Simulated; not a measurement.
TmB₄ under compression: one row to predict

The structure comes from a generated guess, relaxed at this level; another structure or a mixture of phases may lie lower.

Theory: DFT PBE, scalar-relativistic, plane waves, PAW, and for the lanthanide a 4f-in-core norm-conserving potential. Settings of the last relaxation (5-atom cell): 690 eV, 10×8×8 k points, Gaussian smearing of 0.10 eV, no spin polarisation.

```
CELL_PARAMETERS angstrom
3.44235 0.00000 0.00000
0.00000 3.70086 0.00000
0.00000 0.00000 4.33005
ATOMIC_POSITIONS crystal
Tm 0.00000 0.00000 0.50000
B 0.50000 0.50000 0.68226
B 0.50000 0.50000 0.31774
B 0.50000 0.75809 0.00000
B 0.50000 0.24191 0.00000
```

The cell was set to several volumes, with shape and atoms relaxed at each where symmetry leaves them free. Pressure is positive in compression, and energies count from the lowest row. No row has a gap on its mesh.

```csv
row,V (Å³/atom),P (GPa),ΔE (meV/atom)
1,9.709,19.71,74.1
2,10.040,?,?
3,10.371,8.59,16.9
4,10.702,4.00,4.0
5,11.033,-0.01,0.0
6,11.364,-3.46,3.6
7,11.695,-6.46,14.0
8,12.136,-9.88,36.6
```

Question: Find B = −V·ΔP/ΔV from rows 4 and 6 and from rows 1 and 3, and from the two its slope B′ and its value B0 at zero pressure.

Answer: Rows 4 and 6 give −(10.702 + 11.364)/2 × (-3.46 − (4.00))/(11.364 − 10.702) = 124.3 GPa at a mean pressure of 0.27 GPa. Rows 1 and 3 give −(9.709 + 10.371)/2 × (8.59 − (19.71))/(10.371 − 9.709) = 168.6 GPa at a mean pressure of 14.15 GPa. So B′ = (168.6 − 124.3)/(14.15 − (0.27)) = 3.19 and B0 = 124.3 − 3.19 × (0.27) = 123.4 GPa. A third-order Birch–Murnaghan fit to all the energies gives B0 = 123.3 GPa and B′ = 3.4.

Question: Estimate the pressure and energy of row 2.

Answer: From row 5, V0 = 11.033 × (1 + (-0.01)/123.4) = 11.032 Å³/atom. Murnaghan's form P = (B0/B′)·[(V0/V)^B′ − 1] gives (123.4/3.19) × [(11.032/10.040)^3.19 − 1] = 13.56 GPa; the computed pressure is 13.69 GPa, so the estimate is off by -0.13 GPa. The work of compression from row 3, with the mean of the two pressures, gives ΔE = 16.9 + (13.56 + 8.59)/2 × (10.371 − 10.040)/160.2 × 1000 = 39.8 meV/atom (1 eV/Å³ = 160.2 GPa); the computed value is 39.9 meV/atom.

All volumes keep the k mesh of the relaxed cell. A later test with randomly moved atoms came back to the same energy, though modes that don't fit the test's cell weren't probed.

The lanthanide is trivalent by construction, without f bands, f moments or other valences.

Run times: 9 of the runs behind this (inputs of 5 to 10 atoms; 1 unconverged or failed) lasted 84 s to 2.2 min of wall time each (median 98 s), on one thread of Intel Xeon Platinum 8375C (Ice Lake). Among them: PBE cell relaxation, 84 s; PBE fixed-volume relaxation (7 runs), 87 s to 1.8 min each. Launch command: `dft run input.yaml --threads 1 --pin off --max-ram 2816MiB --backend cpu --events-out ev --progress --plain --runs-dir out`. This isn't a like-for-like benchmark. The hosts were shared, and the program was a development build.
